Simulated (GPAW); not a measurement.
Here is a GPAW 26.7.0 calculation.

run.py

```python
import numpy as np
from ase.io import read
from gpaw import PW
from gpaw.dft import DFT
from gpaw.hubbard import aoom

atoms = read('POSCAR')
atoms.set_initial_magnetic_moments([3.0, 0.0])

dft = DFT(atoms,
          mode=PW(600),
          xc='PBE',
          kpts={'size': (7, 7, 7), 'gamma': True},
          occupations={'name': 'methfessel-paxton', 'order': 0, 'width': 0.05, 'fixmagmom': True},
          setups={'Cr': ':d,2.0'},
          nbands=16,
          convergence={'density': 0.0001, 'energy': 1e-05},
          maxiter=120,
          txt='gpaw.txt')
print(f'Energy: {dft.calculate_energy():.6f} eV')
print('Forces (eV/A):')
print(dft.calculate_forces().round(4))
print('Stress (eV/A^3):', dft.calculate_stress().round(6))
print('Moments:', dft.magmoms()[1][:, 2].round(3))
dft.write_converged()
dft.write_gpw_file('gs.gpw')
for a, l in {0: 2}.items():
    setup = dft.setups[a]
    for s, D_ii in enumerate(dft.density.D_asii[a]):
        n_mm = aoom(D_ii, l, setup.l_j, setup.n_j, setup.N0_q)[0]
        print(f'atom {a} spin {s} trace {n_mm.trace():.4f} eigenvalues', *np.linalg.eigvalsh(n_mm).round(3))
        np.savetxt(f'occupation-{a}-{s}.dat', n_mm, fmt='%8.4f')
```

The input POSCAR:

```
CrN
1.0
    2.6064777300      0.0000000000      0.0000000000
    0.0000000000      2.6064777300      0.0000000000
    0.0000000000      0.0000000000      2.6064777300
Cr N
1 1
Direct
    0.0000000000      0.0000000000      0.0000000000
    0.5000000000      0.5000000000      0.5000000000
```

Potentials or basis: GPAW PAW data sets (gpaw-data 1.2.1), pw.

Run with:

```console
$ OMP_NUM_THREADS=1 python run.py
```

(1) Estimate the pressure.

## Answers

(1) 9.4 GPa.

Caveat: the cutoff is short for stress and forces, so pressures can be off by a GPa or more; the gap line of the log is wrong at fixed moment; the total moment is fixed, so each spin has its own Fermi level; a cell with one magnetic atom can't hold antiferromagnetic order, which such compounds often take.

Run time: the GPAW run behind this (2 atoms in its input) took 24 s (wall time) on one thread of Intel Xeon at 2.5 GHz (Skylake/Cascade Lake). The host was shared with other jobs, which can slow a run.
